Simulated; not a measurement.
# The 2H-MoS2 bilayer (2H stacking) between two gates

Wanted: Fermi level and gate voltage of the 2H-MoS2 bilayer (2H stacking) as it is charged.

Program: an electronic-structure code. Level of theory: plane-wave DFT, PBE-D3(BJ), built-in PAW. Results are calculated unless marked as measured.

Report form: the programs' logs are mostly left out.

### 1. Set-up

The cell holds 6 atoms: 4 S and 2 Mo. Its edges and angles: a = 3.180 Å, b = 3.180 Å, c = 50.025 Å, α = 90.0°, β = 90.0°, γ = 120.0°. Regions: layer 1: 2H-MoS2, 3 atoms (2 S and 1 Mo); layer 2: 2H-MoS2, 3 atoms (2 S and 1 Mo). Vacuum lies along c.

### 2. Relaxing the slab

The starting cell is a guess, so the in-plane lattice and the atoms are relaxed first, with the slab cut off from its images along the normal.

input.yaml

```yaml
crystal:
  lattice:
    - [3.18, 0.0, 0.0]
    - [-1.59, 2.753960784, 0.0]
    - [0.0, 0.0, 50.0251954735]
  atoms:
    - { symbol: S, position: [0.3333333333, 0.6666666667, 0.4047960195] }
    - { symbol: Mo, position: [0.0, 0.0, 0.4374055646] }
    - { symbol: S, position: [0.3333333333, 0.6666666667, 0.4700151097] }
    - { symbol: S, position: [0.0, 0.0, 0.5299848903] }
    - { symbol: Mo, position: [0.3333333333, 0.6666666667, 0.5625944354] }
    - { symbol: S, position: [0.0, 0.0, 0.5952039805] }
  periodic: [true, true, false]
kpoints:
  mp_grid: { grid: [12, 12, 1] }
hamiltonian:
  xc: pbe
  dispersion: d3bj
scf:
  occupations: { method: fermi_dirac, width: 0.05 }
  convergence: { dr2_threshold: 1.0e-09 }
relax:
  f_tol: 0.004
  max_steps: 90
  cell: {}
output:
  write_potential: true
  write_density: true
  volumetric_format: npy
```

On the command line:

```
dft run input.yaml --threads 4 --pin off --max-ram 16384MiB --backend cpu --events-out ev --progress --plain --runs-dir out
```

It took 44 s on 4 threads of Arm Neoverse V1, shared host; peak memory 0.94 GiB; 2.8 min of CPU time.

Step by step:

| step | energy less that of the first step (eV) | largest force component (eV/Å) | volume (Å³) |
| --- | --- | --- | --- |
| 1 | 0.0000 | 1.2534 | 438.10 |
| 2 | -0.1373 | 0.8118 | 436.78 |
| 3 | -0.1907 | 0.2168 | 429.07 |
| 4 | -0.2086 | 0.0300 | 430.21 |
| 5 | -0.2099 | 0.0058 | 430.29 |
| 6 | -0.2099 | 0.0006 | 430.36 |
| 7* | -0.2097 | 0.0006 | 430.36 |

Relaxation steps marked * repeat the geometry before them on a plane-wave basis chosen anew for their cell, so energy and pressure can jump there.

The run keeps the 12 symmetry operations that it works with, so distortions that break them were not tested.

| cell as run | before | after | change |
| --- | --- | --- | --- |
| a (Å) | 3.180 | 3.152 | -0.9 % |
| b (Å) | 3.180 | 3.152 | -0.9 % |

The atoms that moved most (Å, along periodic axes as changes of fractional coordinates times the final cell, across vacuum about the mean position):

| atom | dx | dy | dz | length |
| --- | --- | --- | --- | --- |
| S1 | 0.000 | 0.000 | 0.165 | 0.165 |
| S6 | 0.000 | 0.000 | -0.165 | 0.165 |
| Mo2 | 0.000 | 0.000 | 0.101 | 0.101 |
| Mo5 | 0.000 | 0.000 | -0.101 | 0.101 |
| S4 | 0.000 | 0.000 | -0.036 | 0.036 |
| S3 | 0.000 | 0.000 | 0.036 | 0.036 |

The relaxed structure:

```cif
data_structure
_symmetry_space_group_name_H-M 'P 1'
_symmetry_Int_Tables_number 1
_cell_length_a 3.1518
_cell_length_b 3.1518
_cell_length_c 50.0252
_cell_angle_alpha 90.000
_cell_angle_beta 90.000
_cell_angle_gamma 120.000
_cell_volume 430.36
loop_
_atom_site_label
_atom_site_type_symbol
_atom_site_fract_x
_atom_site_fract_y
_atom_site_fract_z
_atom_site_occupancy
S1 S 0.33333 0.66667 0.40810 1
Mo2 Mo 0.00000 0.00000 0.43943 1
S3 S 0.33333 0.66667 0.47074 1
S4 S 0.00000 0.00000 0.52926 1
Mo5 Mo 0.33333 0.66667 0.56057 1
S6 S 0.00000 0.00000 0.59190 1
```

The lattice constant a goes from 3.180 to 3.152 Å.

### 3. Gated layer, added electrons 0, start network

The slab is cut off from its images along the normal. A charged sheet stands for each gate, the layer takes the opposite charge, and a barrier ahead of the sheet keeps electrons from leaking to it. The uncharged case sets the zero; a dense mesh is needed because few carriers fill a small part of the zone.

The cell differs from the one that the last finished run ended in (c 50.025 → 48.695 Å).

input.yaml

```yaml
crystal:
  lattice:
    - [3.1517749565, 0.0, 0.0]
    - [-1.5758874782, 2.7295171793, 0.0]
    - [0.0, 0.0, 48.69480714]
  atoms:
    - { symbol: S, position: [0.3333333333, 0.6666666667, 0.4055873955] }
    - { symbol: Mo, position: [0.0, 0.0, 0.4377791802] }
    - { symbol: S, position: [0.3333333333, 0.6666666667, 0.4699396191] }
    - { symbol: S, position: [0.0, 0.0, 0.5300603809] }
    - { symbol: Mo, position: [0.3333333333, 0.6666666667, 0.5622208198] }
    - { symbol: S, position: [0.0, 0.0, 0.5944126045] }
  periodic: [true, true, false]
  symmetry: { detect: true }
kpoints:
  mp_grid: { grid: [54, 54, 1] }
  band_path:
    path: [[0, 0, 0], [0.5, 0, 0], [0.33333333, 0.33333333, 0], [0, 0, 0]]
    npoints: 16
hamiltonian:
  xc: pbe
  dispersion: d3bj
scf:
  occupations: { method: fermi_dirac, width: 0.02585 }
  convergence: { dr2_threshold: 1.0e-10 }
output:
  forces: true
  eigenvalues: true
  dos: { projected: true, e_range: [-3, 3], de: 0.01 }
  write_potential: true
  write_density: true
  volumetric_format: npy
  elf: true
external_charges:
  - { charge: 0, barrier: 10, axis: 3, height: 32.445, sigma: 0.25 }
  - { charge: 0, barrier: 10, axis: 3, height: 16.25, sigma: 0.25 }
```

Wall time 3 min (4 threads); peak memory 2.6 GiB; 12 min of CPU time.

Numbers from this step:

* gap on the k-mesh: 1.206 eV
* gap along the path: 1.211 eV
* smallest direct gap along the path: 1.743 eV
* gap, the smaller of path and mesh: 1.206 eV
* potential beyond the upper barrier and gate, less the barrier, from the Fermi level: 4.819 eV

Running mean over a fixed 2.6 Å (it still follows the layers) of the planar mean; beyond a gate it holds the 10 eV model barrier. Table of electron's electrostatic potential energy less the Fermi level by z:

z (Å), electron's electrostatic potential energy less the Fermi level (eV) and a bar from the least value:
```
        4       14.8 ##############################
        5       14.8 ##############################
        6       14.8 ##############################
        7       14.8 ##############################
        8       14.8 ##############################
        9       14.8 ##############################
       10       14.8 ##############################
       11       14.8 ##############################
       12       14.8 ##############################
       13       14.8 ##############################
       14       14.8 ##############################
       15       14.4 #############################
       16       10.8 ##########################
       17        6.8 #####################
       18        3.4 #################
       19       -1.7 ############
       20       -8.3 ####
       21      -12.1 
       22      -12.1 
       23       -5.3 ########
       24       -1.0 ############
       25       -1.9 ###########
       26       -7.8 #####
       27      -12.2 
       28      -12.2 
       29       -5.7 #######
       30       -0.1 #############
       31        4.4 ##################
       32        8.1 ######################
       33       12.0 ###########################
       34       14.7 ##############################
       35       14.8 ##############################
       36       14.8 ##############################
       37       14.8 ##############################
       38       14.8 ##############################
       39       14.8 ##############################
       40       14.8 ##############################
       41       14.8 ##############################
       42       14.8 ##############################
       43       14.8 ##############################
       44       14.8 ##############################
```

The density of states has structure finer than the step of the table below, so its rows give means over 0.1 eV, whole bins alone (the curve runs from -3 to 1.62 eV). Peaks (eV: height): -2.89: 8.62, -2.34: 5.82, -1.89: 12.4, 1.26: 13.6, 1.30: 13.3, 1.33: 11.9, 1.50: 12.0.

Table of density of states by energy, zero at the Fermi level of the run, which the smearing sets inside the gap; means over each step:

energy (eV), density of states (states/eV a cell) and a bar:
```
     -2.9        8.3 ######################
     -2.8        6.6 #################
     -2.7        5.2 ##############
     -2.6        5.1 #############
     -2.5        4.3 ###########
     -2.4        4.6 ############
     -2.3        4.7 ############
     -2.2        3.8 ##########
     -2.1        3.0 ########
     -2.0        4.2 ###########
     -1.9        9.2 ########################
     -1.8        6.0 ################
     -1.7        5.2 ##############
     -1.6        4.7 ############
     -1.5        4.2 ###########
     -1.4        4.0 ###########
     -1.3        2.3 ######
     -1.2        1.5 ####
     -1.1        0.8 ##
     -1.0        0.4 #
     -0.9        0.3 #
     -0.8        0.3 #
     -0.7        0.3 #
     -0.6        0.2 #
     -0.5        0.0 
     -0.4        0.0 
     -0.3        0.0 
     -0.2        0.0 
     -0.1        0.0 
      0.0        0.0 
      0.1        0.0 
      0.2        0.0 
      0.3        0.0 
      0.4        0.0 
      0.5        0.0 
      0.6        0.3 #
      0.7        2.0 #####
      0.8        2.8 #######
      0.9        4.0 ###########
      1.0        4.5 ############
      1.1        5.4 ##############
      1.2        8.9 ########################
      1.3       11.4 ##############################
      1.4        6.2 ################
      1.5        9.6 #########################
```

Projected DOS per atom over height of the atomic layer and energy from the Fermi level. Layers: S Mo S S Mo S from below.

Values in states/eV, 22 rows by 6 columns, each cell a mean:
```
1.01 2.87 0.72 0.72 2.87 1.01
0.84 3.02 0.63 0.63 3.02 0.84
0.51 2.05 0.43 0.43 2.05 0.51
0.28 1.27 0.36 0.36 1.27 0.28
0.13 0.53 0.18 0.18 0.53 0.13
0.00 0.00 0.00 0.00 0.00 0.00
0.00 0.00 0.00 0.00 0.00 0.00
0.00 0.00 0.00 0.00 0.00 0.00
0.00 0.00 0.00 0.00 0.00 0.00
0.00 0.00 0.00 0.00 0.00 0.00
0.00 0.04 0.03 0.03 0.04 0.00
0.01 0.08 0.07 0.07 0.08 0.01
0.01 0.13 0.07 0.07 0.13 0.01
0.07 0.54 0.13 0.13 0.54 0.07
0.32 1.28 0.28 0.28 1.28 0.32
0.42 1.53 0.42 0.42 1.53 0.42
0.79 2.17 0.69 0.69 2.17 0.79
0.64 0.62 0.51 0.51 0.62 0.64
0.91 0.30 0.92 0.92 0.30 0.91
0.90 0.41 0.91 0.91 0.41 0.90
1.05 0.62 0.99 0.99 0.62 1.05
1.46 1.04 1.40 1.40 1.04 1.46
```
Columns: height of the atomic layer (Å) from 19.8 to 28.9 (not evenly spaced); rows upwards: energy from the Fermi level (eV) from -2.98 to 1.62.

The electronic bands at the labelled points (eV, zero at the Fermi level of the run, which the smearing sets inside the gap):

| point | band 23 | band 24 | band 25 | band 26 | band 27 | band 28 | band 29 | band 30 |
| --- | --- | --- | --- | --- | --- | --- | --- | --- |
| Γ | -2.52 | -2.36 | -1.34 | -0.58 | 1.74 | 1.74 | 1.76 | 1.76 |
| halfway | -2.62 | -2.25 | -1.88 | -1.80 | 0.94 | 1.26 | 1.34 | 1.39 |
| M | -2.06 | -1.94 | -1.78 | -1.71 | 1.26 | 1.29 | 1.70 | 1.86 |
| halfway | -3.15 | -2.88 | -1.44 | -1.34 | 1.12 | 1.19 | 1.96 | 2.08 |
| K | -3.23 | -3.23 | -1.14 | -1.04 | 0.70 | 0.70 | 1.63 | 2.22 |
| halfway | -2.18 | -2.09 | -1.89 | -1.88 | 0.63 | 1.05 | 1.39 | 1.54 |
| Γ | -2.52 | -2.36 | -1.34 | -0.58 | 1.74 | 1.74 | 1.76 | 1.76 |

ELF in the ca plane at fractional y = 0.667, with atoms of S and Mo within 0.2 Å of it. It is the smooth field of the valence electrons, not physical close to the nuclei.

Ten even steps from '0' (0.00) to '9' (0.94), each cell a mean:
```
00000000000000000012331233123321015788753224
00000000000000000012221233112210015788753235
00000000000000012467775222257775102577632222
00000000000000147899888422588899600234335763
00000000000001368997237522673289820012257576
00000000000001368997137522672179820012257566
00000000000000247998788522587799610134336774
00000000000000013578875222368876202566532322
```
Columns run along c (16.0 Å, from fractional 0.26 to 0.59 of the cell), rows up along a (3.2 Å). Atoms in or near the plane, at fractional coordinates: S at (0.41, 0.33), S at (0.47, 0.33), Mo at (0.56, 0.33).

Valence density in the ca plane at fractional y = 0.667, with atoms of S and Mo within 0.2 Å of it. It is the smooth field of the valence electrons, not physical close to the nuclei.

Ten steps, logarithmic in the rise over the least value, from '0' (0.0 e/Å³) to '9' (6.4 e/Å³), each cell a mean:
```
00000000000000000012333455433321112344443334
00000000000000000012233455433221112344443333
00000000000000000124444444444432111334444544
00000000000000001245665433456654211223457886
00000000000000001356456433465565311122479998
00000000000000001356456433465465311122479998
00000000000000001345665433456654211123458986
00000000000000000134444444445443111234445554
```
Columns run along c (16.0 Å, from fractional 0.26 to 0.59 of the cell), rows up along a (3.2 Å). Atoms in or near the plane, at fractional coordinates: S at (0.41, 0.33), S at (0.47, 0.33), Mo at (0.56, 0.33).

Electrostatic potential energy in the ca plane at fractional y = 0.667, with atoms of S and Mo within 0.2 Å of it. With pseudopotentials it is smooth inside the atoms' cores, unlike the true potential.

Ten even steps from '0' (-51 eV) to '9' (10 eV), each cell a mean:
```
99999999999888888887777544677778887766677777
99999999999888888887777544577778887766677777
99999999999888888877667656676677888777765556
99999999999888888763235777652246788877741013
99999999999888888741213677621215788887620001
99999999999888888741213677621215788887620001
99999999999888888763125677642136788877640003
99999999999888888876666666666667888777765456
```
Columns run along c (16.0 Å, from fractional 0.26 to 0.59 of the cell; values clipped at the 3rd and 97th percentile), rows up along a (3.2 Å). Atoms in or near the plane, at fractional coordinates: S at (0.41, 0.33), S at (0.47, 0.33), Mo at (0.56, 0.33).

The gap, the smaller of path and mesh, is 1.206 eV.

### 4. Gated layer, added electrons 1×10¹³ per cm², start atoms

input.yaml, the sections that differ from step 3:

```yaml
total_charge: -0.008602
kpoints:
  mp_grid: { grid: [54, 54, 1] }
output:
  forces: true
  eigenvalues: true
  write_potential: true
  write_density: true
  volumetric_format: npy
external_charges:
  - { charge: 0, barrier: 10, axis: 3, height: 32.445, sigma: 0.25 }
  - { charge: 0.004301, axis: 3, height: 33.945, sigma: 0.5 }
  - { charge: 0, barrier: 10, axis: 3, height: 16.25, sigma: 0.25 }
  - { charge: 0.004301, axis: 3, height: 14.75, sigma: 0.5 }
# crystal, hamiltonian, scf: as in step 3
```

The job ended after 3.4 min (4 threads; peak memory 2.6 GiB).

This step gave:

- energy at zero smearing: -13527.8316 eV
- potential beyond the upper barrier and gate, less the barrier, from the Fermi level: 3.876 eV

Against the uncharged case this takes +0.94 V.

### 5. Gated layer, added electrons 3×10¹³ per cm², start atoms

Changes to input.yaml since step 4:

```diff
@@ -14,3 +14,3 @@
   symmetry: { detect: true }
-total_charge: -0.008602
+total_charge: -0.025808
 kpoints:
@@ -31,4 +31,4 @@
   - { charge: 0, barrier: 10, axis: 3, height: 32.445, sigma: 0.25 }
-  - { charge: 0.004301, axis: 3, height: 33.945, sigma: 0.5 }
+  - { charge: 0.012904, axis: 3, height: 33.945, sigma: 0.5 }
   - { charge: 0, barrier: 10, axis: 3, height: 16.25, sigma: 0.25 }
-  - { charge: 0.004301, axis: 3, height: 14.75, sigma: 0.5 }
+  - { charge: 0.012904, axis: 3, height: 14.75, sigma: 0.5 }
```

Run time: 3.2 min. Hardware: 4 threads; peak memory 2.6 GiB; 13 min of CPU time.

Against the uncharged case this takes +1.69 V.

### 6. Gated layer, added electrons 6×10¹³ per cm², start atoms

Changes to input.yaml since step 5:

```diff
@@ -14,3 +14,3 @@
   symmetry: { detect: true }
-total_charge: -0.025808
+total_charge: -0.051616
 kpoints:
@@ -31,4 +31,4 @@
   - { charge: 0, barrier: 10, axis: 3, height: 32.445, sigma: 0.25 }
-  - { charge: 0.012904, axis: 3, height: 33.945, sigma: 0.5 }
+  - { charge: 0.025808, axis: 3, height: 33.945, sigma: 0.5 }
   - { charge: 0, barrier: 10, axis: 3, height: 16.25, sigma: 0.25 }
-  - { charge: 0.012904, axis: 3, height: 14.75, sigma: 0.5 }
+  - { charge: 0.025808, axis: 3, height: 14.75, sigma: 0.5 }
```

Run time: 3.1 min. Hardware: 4 threads; peak memory 2.6 GiB.

Against the uncharged case this takes +2.78 V.

### 7. Gated layer, added electrons 10×10¹³ per cm², start atoms

Changes to input.yaml since step 6:

```diff
@@ -14,3 +14,3 @@
   symmetry: { detect: true }
-total_charge: -0.051616
+total_charge: -0.086028
 kpoints:
@@ -31,4 +31,4 @@
   - { charge: 0, barrier: 10, axis: 3, height: 32.445, sigma: 0.25 }
-  - { charge: 0.025808, axis: 3, height: 33.945, sigma: 0.5 }
+  - { charge: 0.043014, axis: 3, height: 33.945, sigma: 0.5 }
   - { charge: 0, barrier: 10, axis: 3, height: 16.25, sigma: 0.25 }
-  - { charge: 0.025808, axis: 3, height: 14.75, sigma: 0.5 }
+  - { charge: 0.043014, axis: 3, height: 14.75, sigma: 0.5 }
```

Wall time 2.8 min (4 threads); peak memory 2.6 GiB; 11 min of CPU time.

Against the uncharged case this takes +4.21 V.

### 8. Gated layer, added electrons -1×10¹³ per cm², start atoms

Changes to input.yaml since step 7:

```diff
@@ -14,3 +14,3 @@
   symmetry: { detect: true }
-total_charge: -0.086028
+total_charge: 0.008602
 kpoints:
@@ -31,4 +31,4 @@
   - { charge: 0, barrier: 10, axis: 3, height: 32.445, sigma: 0.25 }
-  - { charge: 0.043014, axis: 3, height: 33.945, sigma: 0.5 }
+  - { charge: -0.004301, axis: 3, height: 33.945, sigma: 0.5 }
   - { charge: 0, barrier: 10, axis: 3, height: 16.25, sigma: 0.25 }
-  - { charge: 0.043014, axis: 3, height: 14.75, sigma: 0.5 }
+  - { charge: -0.004301, axis: 3, height: 14.75, sigma: 0.5 }
```

Elapsed: 3.5 min, on 4 threads; peak memory 2.6 GiB.

Against the uncharged case this takes -0.96 V.

### 9. Gated layer, added electrons -3×10¹³ per cm², start atoms

Changes to input.yaml since step 8:

```diff
@@ -14,3 +14,3 @@
   symmetry: { detect: true }
-total_charge: 0.008602
+total_charge: 0.025808
 kpoints:
@@ -31,4 +31,4 @@
   - { charge: 0, barrier: 10, axis: 3, height: 32.445, sigma: 0.25 }
-  - { charge: -0.004301, axis: 3, height: 33.945, sigma: 0.5 }
+  - { charge: -0.012904, axis: 3, height: 33.945, sigma: 0.5 }
   - { charge: 0, barrier: 10, axis: 3, height: 16.25, sigma: 0.25 }
-  - { charge: -0.004301, axis: 3, height: 14.75, sigma: 0.5 }
+  - { charge: -0.012904, axis: 3, height: 14.75, sigma: 0.5 }
```

Elapsed: 3.5 min, on 4 threads; peak memory 2.6 GiB.

Against the uncharged case this takes -1.75 V.

### 10. Gated layer, added electrons -6×10¹³ per cm²

input.yaml, the sections that differ from step 9:

```yaml
total_charge: 0.051616
kpoints:
  mp_grid: { grid: [54, 54, 1] }
  band_path:
    path: [[0, 0, 0], [0.5, 0, 0], [0.33333333, 0.33333333, 0], [0, 0, 0]]
    npoints: 16
output:
  forces: true
  eigenvalues: true
  dos: { projected: true, e_range: [-3, 3], de: 0.01 }
  write_potential: true
  write_density: true
  volumetric_format: npy
  elf: true
external_charges:
  - { charge: 0, barrier: 10, axis: 3, height: 32.445, sigma: 0.25 }
  - { charge: -0.025808, axis: 3, height: 33.945, sigma: 0.5 }
  - { charge: 0, barrier: 10, axis: 3, height: 16.25, sigma: 0.25 }
  - { charge: -0.025808, axis: 3, height: 14.75, sigma: 0.5 }
# crystal, hamiltonian, scf: as in step 9
```

Wall time 3.5 min (4 threads); peak memory 2.6 GiB.

Against the uncharged case this takes -2.94 V.

(Continued in part 2 of 2.)

[Logs are printed without paths, hosts, clocks, repeated set-up lines and the standing remarks that a program may print on its own settings, such as how far it seeks lower states.]

[Hosts, paths, dates, database ids (printed as entryN), source tags and the programs' standing remarks are cut or masked in the printed files.]

[Maps of the electrostatic potential energy from the program leave out the sawtooth potential of an applied field or a dipole correction, so their vacuum need not be flat; planar profiles and work functions include it.]

[The density of states shown here was stored with 400 of the rows of the run's finer table, so its peaks can read low, often by over a quarter, or be missed, and its means over a window can be off by a tenth or more.]
